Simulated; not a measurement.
# BiPO₄: Bi-209 NMR of the central transition

Cell: an entry of the Crystallography Open Database (COD; perhaps a calculated or model structure), ions relaxed with PBE at fixed cell.

```cif
data_BiPO4
_symmetry_space_group_name_H-M 'P2_1/m'
_symmetry_Int_Tables_number 11
_cell_length_a 4.7023
_cell_length_b 7.0674
_cell_length_c 4.8807
_cell_angle_alpha 90.000
_cell_angle_beta 96.303
_cell_angle_gamma 90.000
loop_
_atom_site_label
_atom_site_type_symbol
_atom_site_symmetry_multiplicity
_atom_site_Wyckoff_symbol
_atom_site_fract_x
_atom_site_fract_y
_atom_site_fract_z
Bi Bi 2 e 0.1575 0.7500 0.1361
P P 2 e 0.3205 0.2500 0.3703
O5 O 2 e 0.2595 0.2500 0.6777
O7 O 2 e 0.3508 0.7500 0.6221
O9 O 4 f 0.1807 0.4211 0.2063
```

One atom of each set is listed.

All values are calculated (DFT, r2SCAN, plane waves and PAW, scalar-relativistic, 500 eV cutoff, Γ-centred 5×3×5 k-points, Fermi–Dirac smearing 0.02 eV), not measured.

Bi-209 has I = 9/2 and Q = -516.0 mb (Pyykkö 2018); at 28.2 T its Larmor frequency is ν₀ = 196.3 MHz (from the bare nuclear moment; shielding lowers the observed one by a per cent or two). Only the quadrupole interaction is simulated: positions count from each site's isotropic chemical shift, and shift anisotropy, dipolar and J coupling are left out.

Task: Simulate the second-order pattern (static powder, Gaussian broadening 30 kHz) of site Bi (8 O at 2.25–2.79 Å).

Result: The calculation gives C_Q = 146 MHz and η = 0.36, so ν_Q = 6.09 MHz and the centre of gravity lies at -803 ppm (-158 kHz).

offset (kHz), height and a bar:
```
   -753.6          0 
   -723.5          0 
   -693.3         12 ####
   -663.1         38 ###########
   -632.9         42 #############
   -602.7         44 #############
   -572.5         45 ##############
   -542.3         47 ##############
   -512.1         50 ###############
   -481.9         52 ################
   -451.7         56 #################
   -421.5         60 ##################
   -391.4         65 ####################
   -361.2         75 #######################
   -331.0         94 ############################
   -300.8         87 ##########################
   -270.6         72 ######################
   -240.4         65 ####################
   -210.2         61 ##################
   -180.0         59 ##################
   -149.8         57 #################
   -119.6         56 #################
    -89.5         55 #################
    -59.3         55 #################
    -29.1         55 #################
      1.1         54 ################
     31.3         46 ##############
     61.5         46 ##############
     91.7         49 ###############
    121.9         53 ################
    152.1         60 ##################
    182.3         75 ######################
    212.5        100 ##############################
    242.6         68 ####################
    272.8         49 ###############
    303.0         43 #############
    333.2         37 ###########
    363.4         12 ####
    393.6          0 
    423.8          0
```

The largest force is 0.6 eV/Å, so the atoms aren't at the calculated equilibrium and relaxing them would move these values. Spin–orbit coupling is left out, which by the program's warning shifts gradients at and beside heavy atoms such as Bi by some per cent, and by up to a factor of two. Newer work puts Q(²⁰⁹Bi) near −420 mb, which would lower these couplings by about a fifth.

The run behind this (12 atoms in its input) took 52 s (wall time) on one thread of Arm Neoverse V1. Command: `dft run input.yaml --threads 1 --pin off --max-ram 2560MiB --backend cpu --events-out ev --progress --plain --runs-dir out`. The host was shared with other jobs. The program was a development build.
